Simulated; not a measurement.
A trial structure of Rb₂PdC₂ was built thus: random cell by space group and Wyckoff sites (Cmcm, No. 63). Lengths were set from tabulated atomic sizes, so they are only a guess.

```
Rb Pd C
1.0
     3.14501   -3.17093    0.00000
     3.14501    3.17093    0.00000
     0.00000    0.00000   12.43932
Rb Pd C
4 2 4
Direct
  0.50000 0.50000 0.00000
  0.50000 0.50000 0.50000
  0.14576 0.85424 0.25000
  0.85424 0.14576 0.75000
  0.00000 0.00000 0.00000
  0.00000 0.00000 0.50000
  0.75422 0.24578 0.34518
  0.24578 0.75422 0.84518
  0.75422 0.24578 0.15482
  0.24578 0.75422 0.65482
```

These are results of DFT PBE, scalar-relativistic, plane waves, PAW, not measurements. Cutoff 420 eV, Gaussian smearing, Γ-centred meshes. Cell and atoms relax first on a coarse mesh, the cell is then made exact in the group found at 0.06 to 0.08 Å, and last on a converged mesh; the steps can't lower the symmetry of their start. No spin polarisation.

A guess keeps its type if space group and coordination stay and the shape of the cell changes little (axis ratios within about 15 %, angles within 6°); the volume may change.

Problem. Does this structure survive the relaxation?

Solution. It doesn't keep its type. The symmetry stays Cmcm (No. 63). The volume per atom grows by 22.8 %, from 24.8 to 30.5 Å³. The shortest distance goes from 2.37 Å (C–C) to 1.27 Å (C–C). Counting neighbours within 15 % of an atom's shortest distance, the start has C 3, Pd 2, Rb 2 and the end C 1, Pd 2, Rb 2. In detail, at the end Rb on a site of symmetry 2/m has 2 Pd at 3.02 Å, 2 Rb at 3.61 Å, 4 C at 3.64 Å and 4 C at 4.45 Å; around Pd lie 2 C at 2.02 Å, 2 Rb at 3.02 Å, 2 C at 3.26 Å and 2 Rb at 3.49 Å; around C lie 1 C at 1.27 Å, 1 Pd at 2.02 Å, 1 Rb at 3.00 Å, 1 Pd at 3.26 Å and 4 Rb at 3.64–3.66 Å; 1 more site not described.

```
CELL_PARAMETERS angstrom
3.02424 -4.88885 0.00000
3.02424 4.88885 0.00000
0.00000 0.00000 10.30463
ATOMIC_POSITIONS crystal
Rb 0.50000 0.50000 0.00000
Rb 0.50000 0.50000 0.50000
Rb 0.24128 0.75872 0.25000
Rb 0.75872 0.24128 0.75000
Pd 0.00000 0.00000 0.00000
Pd 0.00000 0.00000 0.50000
C 0.94166 0.05834 0.31178
C 0.05834 0.94166 0.81178
C 0.94166 0.05834 0.18822
C 0.05834 0.94166 0.68822
```

Energies over the elements count from the elements' standard structures at the same level, with no fitted energy shifts.

Problem. At what energy does it end?

Solution. +0.188 eV/atom. The separate elements lie lower, so it is unstable against them.

The last run used a 6×6×4 mesh (in the run's order of axes) for its 10-atom cell and Gaussian smearing of 0.02 eV. The reference form of C is held partly by dispersion forces, which this level lacks. A structure relaxed within its symmetry needn't be a true minimum. Another cell of the same search, in P-3m1, lies 161 meV/atom lower, so this cell isn't the stable form at this level.

Timing: 4 of the runs behind this (PBE cell relaxation; inputs of 5 to 10 atoms) took 9 s to 1.8 min of wall time each, on one thread of AMD EPYC 9R45 (Zen 5). Launch command: `dft run input.yaml --threads 1 --pin off --max-ram 2560MiB --backend cpu --events-out ev --progress --plain --runs-dir out`. The hosts were shared, so the times are rough. The program was a development build.
